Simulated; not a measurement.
# 33S NMR of the central transition in SnS

Cell: a COD entry whose atoms were relaxed with PBE, the cell held.

```cif
data_SnS
_symmetry_space_group_name_H-M 'Pnma'
_symmetry_Int_Tables_number 62
_cell_length_a 11.3200
_cell_length_b 4.0500
_cell_length_c 4.2420
_cell_angle_alpha 90.000
_cell_angle_beta 90.000
_cell_angle_gamma 90.000
loop_
_atom_site_label
_atom_site_type_symbol
_atom_site_symmetry_multiplicity
_atom_site_Wyckoff_symbol
_atom_site_fract_x
_atom_site_fract_y
_atom_site_fract_z
Sn Sn 4 c 0.1204 0.2500 0.1080
S S 4 c 0.8517 0.2500 0.4769
```

One atom of each set is listed.

All values are calculated (DFT, PBEsol, plane waves and PAW, scalar-relativistic, 420 eV cutoff, Γ-centred 4×11×10 k-points, Fermi–Dirac smearing 0.02 eV), not measured.

33S has I = 3/2 and Q = -69.40 mb (Pyykkö 2018); at 11.7 T its Larmor frequency is ν₀ = 38.3 MHz. Only the quadrupole interaction is simulated: positions count from each site's isotropic chemical shift, and J coupling is left out, as are shift anisotropy and dipolar coupling, which fast spinning averages.

(1) Give C_Q, η, the quadrupolar product P_Q = |C_Q|(1 + η²/3)^½, the second-order isotropic shift and the breadth of the pattern (fast magic-angle spinning) for each S site.

## Answers

(1) 

```tsv
site	first shell	C_Q (MHz)	η	P_Q (MHz)	δ_QIS (ppm)	breadth (kHz)
S	3 Sn at 2.64–2.70 Å; also 2 Sn at 3.22 Å	4.74	0.09	4.74	-384	32.4
```

δ_QIS = −(ν_Q²/30ν₀²)[I(I+1) − 3/4](1 + η²/3) × 10⁶ ppm with ν_Q = 3|C_Q|/[2I(2I−1)]; it falls as 1/B₀² in ppm, and the breadth as 1/B₀ in kHz.

The broadest static pattern spans 83 kHz. The table holds for spinning faster than that; slower spinning leaves sidebands.

Without spin–orbit coupling (the program notes it for Sn) the gradients can shift by some per cent, and by up to a factor of two, as the program warns.

Hardware: 1 thread of Intel Xeon Platinum 8488C (Sapphire Rapids) (x86_64; 16 cores open to the job, memory cap 3.0 GiB, no GPU), a shared host with a load of 0.3 a core. Wall time 63 s, CPU time 57 s, peak memory 0.92 GiB.
